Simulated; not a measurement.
Elements on the sites of an ideal rutile lattice, at a guessed lattice constant:

```xyz
18
Lattice="0.0000 -4.5328 2.9463 -4.5328 0.0000 2.9463 -4.5328 -4.5328 -2.9463" Properties=species:S:1:pos:R:3 pbc="T T T"
O    -3.1503   -3.1503    0.0000
O    -3.1503   -3.1503    2.9463
O    -7.6831   -7.6831    2.9463
O    -1.3825   -1.3825    0.0000
O    -5.9153   -5.9153    0.0000
O    -5.9153   -5.9153    2.9463
O    -0.8839   -3.6489    1.4731
O    -5.4167   -8.1817    1.4732
O    -5.4167   -3.6489    1.4732
O    -3.6489   -0.8839    1.4731
O    -8.1817   -5.4167    1.4732
O    -3.6489   -5.4167    1.4732
Mo   -4.5328   -4.5328    0.0000
Mo   -4.5328   -4.5328    2.9464
Mo    0.0000    0.0000    0.0000
Sn   -2.2664   -2.2664    1.4731
Sn   -6.7992   -6.7992    1.4732
Sn   -6.7992   -6.7992    4.4195
```

Cell and atoms were relaxed without symmetry on coarser meshes and computed once more. These are results of DFT PBE, scalar-relativistic, plane waves, PAW, not measurements.

Plane waves to 420 eV, a k mesh through Γ of 6×6×5 on the computed 18-atom cell and Gaussian smearing (0.10 eV); no spin polarisation.

The relaxation ran on 3×3×2 (shifted) and then 4×4×3 k points with a smearing of 0.1 eV, from sites shaken by 0.02 Å.

Question: What does the relaxation give?

Answer: A volume of 12.14 Å³/atom and no gap on the mesh. It lies 1.62 eV/atom below the elements' standard states (static lattices, no corrections for gases). The atoms leave their sites by 0.11 Å (root mean square) and 0.23 Å at most, and the cell stretches by up to 2.5 % at fixed volume.

```
CELL_PARAMETERS angstrom
0.07214 -4.87105 3.06294
-4.87158 0.07216 3.06298
-4.80747 -4.80699 -3.07538
ATOMIC_POSITIONS crystal
O 0.23959 0.23910 0.46836
O 0.57323 0.57274 0.13143
O 0.89479 0.89445 0.81221
O 0.09372 0.09377 0.20236
O 0.42741 0.42736 0.86542
O 0.77210 0.77215 0.52156
O 0.61836 0.04823 0.16675
O 0.97733 0.34678 0.83219
O 0.31995 0.68931 0.50147
O 0.04862 0.61830 0.16701
O 0.34695 0.97717 0.83233
O 0.68963 0.31980 0.50156
Mo 0.33347 0.33329 0.66689
Mo 0.69093 0.69069 0.30735
Mo 0.97605 0.97585 0.02641
Sn 0.33347 0.33325 0.16690
Sn 0.66398 0.66382 0.82578
Sn 0.00293 0.00275 0.50801
```

Cost: 2 runs of about 14 core-minutes in all (earlier runs that led there not counted), on Arm Neoverse V1 (shared hosts).